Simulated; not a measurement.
Method: DFT PBE, scalar-relativistic, plane waves, PAW. Settings: cutoff 420 eV, Γ-centred meshes spaced at most about 0.3 Å⁻¹, and about 0.25 Å⁻¹ or finer for metals (2π included), Gaussian smearing. No spin polarisation.

These are static total energies at zero pressure.

Question: Order these relaxed structures of LuSi2Ge3 by energy, lowest first, with the energy over the lowest of them.
A.

```cif
data_structure
_symmetry_space_group_name_H-M 'R32:H'
_symmetry_Int_Tables_number 155
_cell_length_a 6.8538
_cell_length_b 6.8538
_cell_length_c 9.2633
_cell_angle_alpha 90.000
_cell_angle_beta 90.000
_cell_angle_gamma 120.000
_cell_volume 376.84
loop_
_atom_site_label
_atom_site_type_symbol
_atom_site_symmetry_multiplicity
_atom_site_Wyckoff_symbol
_atom_site_fract_x
_atom_site_fract_y
_atom_site_fract_z
_atom_site_occupancy
Lu1 Lu 3 b 0.33333 0.66667 0.16667 1
Si1 Si 6 c 0.33333 0.66667 0.47337 1
Ge1 Ge 9 d 0.94685 0.33333 0.33333 1
```

B.

```cif
data_structure
_symmetry_space_group_name_H-M 'P6/mmm'
_symmetry_Int_Tables_number 191
_cell_length_a 5.6449
_cell_length_b 5.6449
_cell_length_c 4.2821
_cell_angle_alpha 90.000
_cell_angle_beta 90.000
_cell_angle_gamma 120.000
_cell_volume 118.17
loop_
_atom_site_label
_atom_site_type_symbol
_atom_site_symmetry_multiplicity
_atom_site_Wyckoff_symbol
_atom_site_fract_x
_atom_site_fract_y
_atom_site_fract_z
_atom_site_occupancy
Lu1 Lu 1 b 0.00000 0.00000 0.50000 1
Si1 Si 2 d 0.33333 0.66667 0.50000 1
Ge1 Ge 3 f 0.50000 0.50000 0.00000 1
```

Answer: A (0 meV/atom), B (109 meV/atom). Forms: A R32; B P6/mmm. Both come from invented guesses. Even the lowest of the cells shown lies +0.12 eV/atom against the elements.

Cells relaxed within their symmetry can be saddle points. Some types were kept out of the candidates beforehand, so the set may lack a known form.
